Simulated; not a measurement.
# TiSi3O8 (monoclinic HfO2 sites, P2): the band gap by level of theory

All numbers come from a PAW code. Simulation only: spin-unpolarised, and no claim that this is the phase found in nature.

TiSi3O8 on the sites of monoclinic HfO2 (relaxed group P2), relaxed with r2SCAN. The symmetry is P2 (No. 3, monoclinic); conventional cell a = 4.219 Å, b = 5.116 Å, c = 4.599 Å, β = 91.9°, 8.27 Å³ an atom. Ti has 6 O at 1.89–2.03 Å; Si has 6 O at 1.72–1.84 Å; Si has 6 O at 1.77–1.85 Å; Si has 6 O at 1.73–1.85 Å; O has 2 Si at 1.72–1.81 Å and 1 Ti at 1.89 Å; O has 2 Si at 1.78–1.85 Å and 1 Ti at 1.90 Å; O has 3 Si at 1.80–1.85 Å; O has 2 Si at 1.73–1.77 Å and 1 Ti at 2.03 Å.

```cif
data_structure
_symmetry_space_group_name_H-M 'P2'
_symmetry_Int_Tables_number 3
_cell_length_a 4.2191
_cell_length_b 5.1156
_cell_length_c 4.5987
_cell_angle_alpha 90.000
_cell_angle_beta 91.898
_cell_angle_gamma 90.000
_cell_volume 99.20
loop_
_atom_site_label
_atom_site_type_symbol
_atom_site_symmetry_multiplicity
_atom_site_Wyckoff_symbol
_atom_site_fract_x
_atom_site_fract_y
_atom_site_fract_z
_atom_site_occupancy
Ti1 Ti 1 d 0.50000 0.32499 0.50000 1
Si1 Si 1 a 0.00000 0.14667 0.00000 1
Si2 Si 1 c 0.50000 0.65871 0.00000 1
Si3 Si 1 b 0.00000 0.84162 0.50000 1
O1 O 2 e 0.79620 0.10925 0.31637 1
O2 O 2 e 0.26366 0.38873 0.14763 1
O3 O 2 e 0.23970 0.88542 0.17481 1
O4 O 2 e 0.73598 0.63061 0.32525 1
```

Band edges at fixed r2SCAN geometry:

| level | k mesh | gap (eV) | kind | edges | least direct gap (eV) |
| --- | --- | --- | --- | --- | --- |
| PBE | 6×6×6 | 2.65 | indirect | Γ → B | 2.92 |
| r2SCAN | 6×6×6 | 3.06 | indirect | Γ → B | 3.33 |
| HSE06 | 4×4×4 | 4.37 | indirect | Γ → B | 4.68 |
| PBE0 | 4×4×4 | 5.14 | indirect | Γ → B | 5.45 |

PBE: smearing of 0.02 eV; the others have fixed occupations.
Wave cutoffs: 420 eV, 500 eV (r2SCAN).

With HSE06 the valence top lies at Γ and the conduction bottom at B, 4.37 eV higher; the smallest vertical gap, at B–Γ (0.20 of the way from B), is 4.68 eV.

r2SCAN covers 24 % of the step from PBE to HSE06. All these functionals give a gap of the same kind, indirect.

The meshes of the hybrids are coarse, so their gaps aren't converged to the digits shown.

Wall time of the runs with 12 atoms in the input: PBE band structure, 9.9 s; r2SCAN single point, 15 s; r2SCAN relaxation, 24 s; PBE0 single point, 72 s; HSE06 single point, 76 s; PBE relaxation, 76 s. They ran on one NVIDIA H100 GPU, with 2 threads of AMD EPYC 7R13 (Zen 3). The times give a sense of scale, and aren't a controlled comparison. The hosts were shared, and the program was a development build.
